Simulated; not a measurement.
These are results of an electronic-structure code, DFT PBE, scalar-relativistic, plane waves, PAW, and for the lanthanide a 4f-in-core norm-conserving potential, not measurements. All cells share a 770 eV cutoff and Γ-centred k meshes spaced at most about 0.3 Å⁻¹ (about 0.25 or finer for metals, 2π included). No spin polarisation.

All energies are static (0 K, no zero-point motion).

Compare these two cells of ErB, each relaxed at this level.

1.

Space group P-6m2 (No. 187). a = 3.595 Å, b = 3.595 Å, c = 3.310 Å, α = 90.00°, β = 90.00°, γ = 120.00°
| atom | site | symmetry | x | y | z |
| --- | --- | --- | --- | --- | --- |
| Er | 1a | -6m2 | 0.0000 | 0.0000 | 0.0000 |
| B | 1d | -6m2 | 0.3333 | 0.6667 | 0.5000 |

2.

Space group P6_3/mmc (No. 194). a = 3.479 Å, b = 3.479 Å, c = 7.050 Å, α = 90.00°, β = 90.00°, γ = 120.00°
| atom | site | symmetry | x | y | z |
| --- | --- | --- | --- | --- | --- |
| Er | 2a | -3m. | 0.0000 | 0.0000 | 0.5000 |
| B | 2d | -6m2 | 0.6667 | 0.3333 | 0.2500 |

Question: Which is lower in energy, and by how much?

Answer: Cell 2 is lower, by 52 meV/atom. Cell 1 has the tungsten carbide type, space group P-6m2 (No. 187), 18.5 Å³/atom and no gap on its mesh; cell 2 has space group P6_3/mmc (No. 194), 18.5 Å³/atom and no gap. Counting B atoms around Er (those within 1.25 times the shortest such distance or 1.15 times the sum of covalent radii, 1.27 where that leaves under three), cell 1 and cell 2 both have Er 6. Even the lower one lies +0.44 eV/atom against the reference forms of the elements (uncorrected), so neither is stable at this level. Both come from invented guesses. The lowest form computed isn't among them: it has the caesium chloride type, space group Pm-3m (No. 221), 15.9 Å³/atom and lies 232 meV/atom below the best shown.

Cells relaxed within their symmetry can be saddle points. Some structure types and database cells were kept out of the candidates from the start, so a known form may be missing.

The lanthanide is trivalent by construction, without f bands, f moments or other valences.
